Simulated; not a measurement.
# VBr3: from a trial structure to a relaxed crystal

Theory: DFT PBE, scalar-relativistic, plane waves, PAW. Cutoff 420 eV, Γ-centred k mesh, Gaussian smearing, collinear spin, first started from parallel moments.

VBr3 was placed on the Cu3Au (L1_2) structure type (Pm-3m, No. 221), with V in place of Au, Br in place of Cu, at a guessed volume.

```
CELL_PARAMETERS angstrom
5.22301 0.00000 0.00000
0.00000 5.22301 0.00000
0.00000 0.00000 5.22301
ATOMIC_POSITIONS crystal
V 0.00000 0.00000 0.00000
Br 0.00000 0.50000 0.50000
Br 0.50000 0.00000 0.50000
Br 0.50000 0.50000 0.00000
```

Cell and atoms relax at zero pressure; the relaxation can't lower the symmetry of the start. After a coarse first stage the cell is made exact in the group found at 0.06 Å.

Energies over the elements count from the elements' standard structures at the same level, with no empirical corrections.

(1) What does it relax into?

(2) What are its volume, energy, gap and moment?

Answers

(1) It keeps Pm-3m (No. 221). The result has the Cu3Au (L1_2) structure. Conventional cell: a = 4.616 Å. Around V lie 12 Br at 3.26 Å; around Br lie 4 V at 3.26 Å and 8 Br at 3.26 Å.

```cif
data_structure
_symmetry_space_group_name_H-M 'Pm-3m'
_symmetry_Int_Tables_number 221
_cell_length_a 4.6162
_cell_length_b 4.6162
_cell_length_c 4.6162
_cell_angle_alpha 90.000
_cell_angle_beta 90.000
_cell_angle_gamma 90.000
_cell_volume 98.37
loop_
_atom_site_label
_atom_site_type_symbol
_atom_site_symmetry_multiplicity
_atom_site_Wyckoff_symbol
_atom_site_fract_x
_atom_site_fract_y
_atom_site_fract_z
_atom_site_occupancy
V1 V 1 a 0.00000 0.00000 0.00000 1
Br1 Br 3 c 0.00000 0.50000 0.50000 1
```

(2) The volume per atom is 24.59 Å³, the density is 4.91 g/cm³ and the energy over the elements is 0.42 eV/atom. The gap on the 10×10×10 mesh is 0 eV (a metal), the net moment per atom is 0.51 μB and the largest site moment is 2.99 μB.

The final run used a 10×10×10 mesh on its 4-atom cell and 0.10 eV smearing. For metals, differences of a few meV/atom aren't resolved. Symmetry constrained the relaxation, so the result can be a saddle point. The steps took about 50 core-seconds in all.

Cost: 3 runs of about 0.81 core-minutes in all, on Intel Xeon 6975P-C (Granite Rapids) (shared hosts).